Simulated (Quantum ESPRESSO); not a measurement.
## KBr (Fm-3m): zone-centre phonons

Which modes does KBr (Fm-3m) have at the zone centre?

Main program and level: Quantum ESPRESSO 7.5; DFT LDA, scalar-relativistic, plane waves, PseudoDojo norm-conserving pseudopotentials.

**1. Set-up**

The structure is cubic, space group Fm-3m (No. 225). The conventional cell has a = 6.600 Å, b = 6.600 Å, c = 6.600 Å, α = 90.00°, β = 90.00°, γ = 90.00°. Nearest to K lie 6 Br at 3.30 Å. Nearest to Br lie 6 K at 3.30 Å. Farther neighbours and most contacts between anions are not listed.

**2. A first look**

A cheap run with smearing and empty bands tells whether the crystal has a gap, which decides between fixed occupations and smearing later on.

Input file probe.in:

```
 &control
    calculation='scf',
    prefix='x',
    outdir='./tmp',
    pseudo_dir='./pseudo',
    tprnfor=.true.,
    tstress=.true.,
    verbosity='high',
 /
 &system
    ibrav=0,
    nat=2,
    ntyp=2,
    ecutwfc=79.0,
    occupations='smearing',
    smearing='gaussian',
    degauss=0.01,
 /
 &electrons
    conv_thr=1.0d-07,
    mixing_beta=0.7,
    electron_maxstep=100,
 /
ATOMIC_SPECIES
 K      39.0983  K.upf
 Br     79.9040  Br.upf
CELL_PARAMETERS angstrom
    -3.300000000    0.000000000    3.300000000
     0.000000000    3.300000000    3.300000000
    -3.300000000    3.300000000    0.000000000
ATOMIC_POSITIONS crystal
 K      0.000000000   0.000000000   0.000000000
 Br     0.500000000   0.500000000   0.500000000
K_POINTS automatic
 6 6 6 0 0 0
```

On the command line:

```console
OMP_NUM_THREADS=1 mpirun -n 4 pw.x -nk 4 -in probe.in > probe.out
```

Output:

```text
[banners, grids, parts of the stress and lines that vanish by symmetry left out]
Program PWSCF v.7.5
     Message from routine setup:
     using ibrav=0 with symmetry is DISCOURAGED, use correct ibrav instead
[...]
kinetic-energy cutoff     =      79.0000  Ry
     charge density cutoff     =     316.0000  Ry
     scf convergence threshold =      1.0E-07
[...]
Exchange-correlation= SLA  PW   NOGX NOGC
                           (   1   4   0   0   0   0   0)
[...]
48 Sym. Ops., with inversion, found
[...]
(     0          1          0      )
                  (     0          0          1      )
[...]
(  0.0000000  1.0000000  0.0000000 )
                  ( -0.0000000 -0.0000000  1.0000000 )
[...]
(     1          0         -1      )
                  (     0          0         -1      )
[...]
( -0.0000000 -1.0000000 -0.0000000 )
[...]
(     0          1         -1      )
                  (     0          1          0      )
[...]
( -1.0000000  0.0000000  0.0000000 )
                  (  0.0000000  1.0000000 -0.0000000 )
[...]
number of k points=    16  Gaussian smearing, width (Ry)=  0.0100
[...]
End of self-consistent calculation
[...]
the Fermi energy is     2.0233 ev
!    total energy              =     -91.66358681 Ry
[...]
convergence has been achieved in   6 iterations
[...]
atom    1 type  1   force =     0.00000000   -0.00000000    0.00000000
     atom    2 type  2   force =     0.00000000   -0.00000000    0.00000000
[...]
Total force =     0.000000     Total SCF correction =     0.000000
[...]
total   stress  (Ry/bohr**3)                   (kbar)     P=      -16.53
[...]
XML data file, charge density, pseudopotentials, collected wavefunctions

   JOB DONE.
```

It took 9 s on 4 MPI ranks of Arm Neoverse N1, shared host.

Numbers from this step:

- volume per atom: 35.94 Å³
- pressure: -1.653 GPa
- gap on the k-mesh: 4.031 eV

A gap of 4.0 eV opens on this mesh, so the crystal is taken as an insulator; the start stands at -1.7 GPa.

**3. Relaxing the cell and atoms**

The relaxation runs at a cutoff a fifth above that of the response, since stress converges more slowly with the basis than frequencies do. Forces and stress are brought to rest with tight thresholds.

Input file relax.in:

```
 &control
    calculation='vc-relax',
    prefix='x',
    outdir='./tmp',
    pseudo_dir='./pseudo',
    tprnfor=.true.,
    tstress=.true.,
    forc_conv_thr=2.0d-05,
    etot_conv_thr=1.0d-07,
    nstep=40,
 /
 &system
    ibrav=0,
    nat=2,
    ntyp=2,
    ecutwfc=95,
    occupations='fixed',
    nbnd=10,
 /
 &electrons
    conv_thr=1.0d-11,
    mixing_beta=0.7,
    electron_maxstep=100,
 /
 &ions
 /
 &cell
    press_conv_thr=0.2,
 /
ATOMIC_SPECIES
 K      39.0983  K.upf
 Br     79.9040  Br.upf
CELL_PARAMETERS angstrom
    -3.300000000    0.000000000    3.300000000
     0.000000000    3.300000000    3.300000000
    -3.300000000    3.300000000    0.000000000
ATOMIC_POSITIONS crystal
 K      0.000000000   0.000000000   0.000000000
 Br     0.500000000   0.500000000   0.500000000
K_POINTS automatic
 6 6 6 0 0 0
```

On the command line:

```console
OMP_NUM_THREADS=1 mpirun -n 4 pw.x -nk 4 -in relax.in > relax.out
```

Output:

```text
[banners, grids, parts of the stress and lines that vanish by symmetry left out]
[banner, memory and clock lines left out]
Program PWSCF v.7.5

[...]
kinetic-energy cutoff     =      95.0000  Ry
     charge density cutoff     =     380.0000  Ry
     scf convergence threshold =      1.0E-11
[...]
energy convergence thresh.=      1.0E-07
     force convergence thresh. =      2.0E-05
     press convergence thresh. =      2.0E-01
     Exchange-correlation= SLA  PW   NOGX NOGC
                           (   1   4   0   0   0   0   0)
[...]
48 Sym. Ops., with inversion, found
[...]
number of k points=    16
[...]
End of self-consistent calculation
[...]
highest occupied, lowest unoccupied level (ev):     0.8343    4.8662
!    total energy              =     -91.66359925 Ry
[...]
convergence has been achieved in  10 iterations
[...]
atom    1 type  1   force =    -0.00000000   -0.00000000   -0.00000000
     atom    2 type  2   force =     0.00000000    0.00000000   -0.00000000
     Total force =     0.000000     Total SCF correction =     0.000000
[...]
total   stress  (Ry/bohr**3)                   (kbar)     P=      -16.56
[...]
number of bfgs steps    =   0
[...]
CELL_PARAMETERS (angstrom)
[...]
ATOMIC_POSITIONS (crystal)
K                0.0000000000       -0.0000000000        0.0000000000
Br               0.5000000000        0.5000000000        0.5000000000
[...]
New effective cutoffs (rho, wfc):  381.82   95.53
[...]
End of self-consistent calculation
[...]
highest occupied, lowest unoccupied level (ev):     0.8922    4.9457
!    total energy              =     -91.66404548 Ry
[...]
convergence has been achieved in   7 iterations
[...]
atom    1 type  1   force =     0.00000000    0.00000000   -0.00000000
     atom    2 type  2   force =     0.00000000    0.00000000   -0.00000000
     Total force =     0.000000     Total SCF correction =     0.000000
[...]
total   stress  (Ry/bohr**3)                   (kbar)     P=      -15.57
[...]
number of bfgs steps    =   1
[...]
WARNING: bfgs curvature condition failed, Theta= 0.856
[...]
CELL_PARAMETERS (angstrom)
[...]
ATOMIC_POSITIONS (crystal)
K               -0.0000000000        0.0000000000        0.0000000000
Br               0.5000000000        0.5000000000        0.5000000000
[...]
New effective cutoffs (rho, wfc):  385.07   96.35
[...]
End of self-consistent calculation
[...]
highest occupied, lowest unoccupied level (ev):     0.9807    5.0673
!    total energy              =     -91.66465714 Ry
[...]
convergence has been achieved in   8 iterations
[...]
atom    1 type  1   force =     0.00000000   -0.00000000    0.00000000
     atom    2 type  2   force =    -0.00000000   -0.00000000   -0.00000000
     Total force =     0.000000     Total SCF correction =     0.000000
[...]
total   stress  (Ry/bohr**3)                   (kbar)     P=      -13.99
[...]
number of bfgs steps    =   2
[...]
CELL_PARAMETERS (angstrom)
[...]
ATOMIC_POSITIONS (crystal)
[...]
New effective cutoffs (rho, wfc):  390.03   97.59
[...]
End of self-consistent calculation
[...]
atom    1 type  1   force =     0.00000000    0.00000000   -0.00000000
     atom    2 type  2   force =    -0.00000000    0.00000000    0.00000000
     Total force =     0.000000     Total SCF correction =     0.000000
[...]
total   stress  (Ry/bohr**3)                   (kbar)     P=       -6.85
[...]
number of bfgs steps    =   4
[...]
CELL_PARAMETERS (angstrom)
[...]
ATOMIC_POSITIONS (crystal)
[...]
New effective cutoffs (rho, wfc):  409.07  102.35
[...]
highest occupied, lowest unoccupied level (ev):     1.6568    5.9977
!    total energy              =     -91.66665760 Ry
[...]
convergence has been achieved in   7 iterations
[...]
atom    1 type  1   force =     0.00000000    0.00000000   -0.00000000
     atom    2 type  2   force =     0.00000000    0.00000000    0.00000000
     Total force =     0.000000     Total SCF correction =     0.000000
[...]
total   stress  (Ry/bohr**3)                   (kbar)     P=        1.12
[...]
number of bfgs steps    =   5
[...]
CELL_PARAMETERS (angstrom)
[...]
ATOMIC_POSITIONS (crystal)
[...]
New effective cutoffs (rho, wfc):  407.48  101.95
[...]
highest occupied, lowest unoccupied level (ev):     1.6106    5.9340
!    total energy              =     -91.66666652 Ry
[...]
convergence has been achieved in   8 iterations
[...]
atom    1 type  1   force =    -0.00000000   -0.00000000   -0.00000000
     atom    2 type  2   force =     0.00000000    0.00000000    0.00000000
     Total force =     0.000000     Total SCF correction =     0.000000
[...]
total   stress  (Ry/bohr**3)                   (kbar)     P=       -0.08
[...]
number of bfgs steps    =   6
[...]
CELL_PARAMETERS (angstrom)
[...]
ATOMIC_POSITIONS (crystal)
[...]
New effective cutoffs (rho, wfc):  407.59  101.98
[...]
End of self-consistent calculation
[...]
highest occupied, lowest unoccupied level (ev):     1.6138    5.9385
!    total energy              =     -91.66666657 Ry
[...]
convergence has been achieved in   5 iterations
[...]
atom    1 type  1   force =     0.00000000    0.00000000    0.00000000
     atom    2 type  2   force =     0.00000000   -0.00000000   -0.00000000
     Total force =     0.000000     Total SCF correction =     0.000000
[...]
total   stress  (Ry/bohr**3)                   (kbar)     P=       -0.00
[...]
bfgs converged in   8 scf cycles and   7 bfgs steps
[...]
End of BFGS Geometry Optimization
     Final enthalpy           =     -91.6666665689 Ry
     File ./tmp/x.bfgs deleted, as requested
[...]
CELL_PARAMETERS (angstrom)
[...]
ATOMIC_POSITIONS (crystal)
K               -0.0000000000       -0.0000000000        0.0000000000
Br               0.5000000000        0.5000000000        0.5000000000
[...]
Final scf calculation at the relaxed structure.
[...]
kinetic-energy cutoff     =      95.0000  Ry
     charge density cutoff     =     380.0000  Ry
     scf convergence threshold =      1.0E-13
[...]
press convergence thresh. =      2.0E-01
     Exchange-correlation= SLA  PW   NOGX NOGC
                           (   1   4   0   0   0   0   0)
[...]
48 Sym. Ops., with inversion, found
[...]
number of k points=    16
[...]
c_bands:  1 eigenvalues not converged
     c_bands:  1 eigenvalues not converged
[...]
End of self-consistent calculation
[...]
highest occupied, lowest unoccupied level (ev):     1.6138    5.9385
!    total energy              =     -91.66666370 Ry
[...]
convergence has been achieved in  11 iterations
[...]
atom    1 type  1   force =     0.00000000    0.00000000   -0.00000000
     atom    2 type  2   force =    -0.00000000   -0.00000000    0.00000000
     Total force =     0.000000     Total SCF correction =     0.000000
[...]
total   stress  (Ry/bohr**3)                   (kbar)     P=       -0.00
[...]
XML data file, charge density, pseudopotentials, collected wavefunctions
```

It took 90 s on 4 MPI ranks.

The steps of the relaxation:

```
step  energy less that of the first step (eV)  largest force (eV/Å)  pressure (GPa)  volume (Å³)
   1                                   0.0000                0.0000           -1.66        71.87
   2                                  -0.0061                0.0000           -1.56        71.27
   3                                  -0.0144                0.0000           -1.40        70.37
   4                                  -0.0250                0.0000           -1.14        69.03
   5                                  -0.0363                0.0000           -0.68        67.05
   6                                  -0.0416                0.0000            0.11        64.27
   7                                  -0.0417                0.0000           -0.01        64.64
   8                                  -0.0417                0.0000            0.00        64.62
   9                                  -0.0417                0.0000            0.00        64.62
```

```
conventional cell, symmetrised  before  after   change
                         a (Å)   6.600  6.370   -3.5 %
                         b (Å)   6.600  6.370   -3.5 %
                         c (Å)   6.600  6.370   -3.5 %
              volume (Å³/atom)   35.94  32.31  -10.1 %
```

The relaxed structure:

```
CELL_PARAMETERS angstrom
-3.18496 0.00000 3.18496
0.00000 3.18496 3.18496
-3.18496 3.18496 0.00000
ATOMIC_POSITIONS crystal
K 0.00000 0.00000 0.00000
Br 0.50000 0.50000 0.50000
```

The last row of the table of steps is pw.x's closing run on a basis chosen anew for the final cell, so its energy can jump.

Read from the output:

| Item | Value |
| --- | --- |
| volume per atom | 32.31 Å³ |
| pressure | 0 GPa |
| gap on the k-mesh | 4.325 eV |

The volume changes by -10.1 % from the cell with which this run began.

**4. Ground state**

Perturbation theory inherits every error of the wavefunctions, so the threshold is set near the limit of the arithmetic. With a gap, occupations are fixed, which also allows the response to an electric field.

Input file scf.in:

```
 &control
    calculation='scf',
    prefix='x',
    outdir='./tmp',
    pseudo_dir='./pseudo',
    tprnfor=.true.,
    tstress=.true.,
 /
 &system
    ibrav=0,
    nat=2,
    ntyp=2,
    ecutwfc=79.0,
    occupations='fixed',
    nbnd=10,
 /
 &electrons
    conv_thr=1.0d-12,
    mixing_beta=0.7,
    electron_maxstep=100,
 /
ATOMIC_SPECIES
 K      39.0983  K.upf
 Br     79.9040  Br.upf
CELL_PARAMETERS angstrom
    -3.184964781    0.000000000    3.184964781
     0.000000000    3.184964781    3.184964781
    -3.184964781    3.184964781    0.000000000
ATOMIC_POSITIONS crystal
 K      0.000000000   0.000000000   0.000000000
 Br     0.500000000   0.500000000   0.500000000
K_POINTS automatic
 8 8 8 0 0 0
```

On the command line:

```console
OMP_NUM_THREADS=1 mpirun -n 4 pw.x -nk 4 -in scf.in > scf.out
```

Output:

```text
[banners, grids, parts of the stress and lines that vanish by symmetry left out]
[banner, memory and clock lines left out]
Program PWSCF v.7.5

[...]
kinetic-energy cutoff     =      79.0000  Ry
     charge density cutoff     =     316.0000  Ry
     scf convergence threshold =      1.0E-12
[...]
Exchange-correlation= SLA  PW   NOGX NOGC
                           (   1   4   0   0   0   0   0)
[...]
48 Sym. Ops., with inversion, found
[...]
number of k points=    29
[...]
End of self-consistent calculation
[...]
highest occupied, lowest unoccupied level (ev):     1.6138    5.9385
!    total energy              =     -91.66665214 Ry
[...]
convergence has been achieved in   9 iterations
[...]
atom    1 type  1   force =    -0.00000000   -0.00000000    0.00000000
     atom    2 type  2   force =    -0.00000000   -0.00000000   -0.00000000
     Total force =     0.000000     Total SCF correction =     0.000000
[...]
total   stress  (Ry/bohr**3)                   (kbar)     P=       -0.01
[...]
XML data file, charge density, pseudopotentials, collected wavefunctions
```

Run time: 17 s. Hardware: 4 MPI ranks; 67 s of CPU time.

Numbers from this step:

| Property | Result |
| --- | --- |
| pressure | -0.001 GPa |

The cell stands at -0.001 GPa, close enough for phonons.

[end of part 1 of 4]

[Host names and launcher messages were left out of these logs when they were recorded.]

[Logs are printed without paths, hosts, clocks, repeated set-up lines and the standing remarks that a program may print on its own settings, such as how far it seeks lower states.]

[Hosts, paths, dates, database ids (printed as entryN), source tags and the programs' standing remarks are cut or masked in the printed files.]
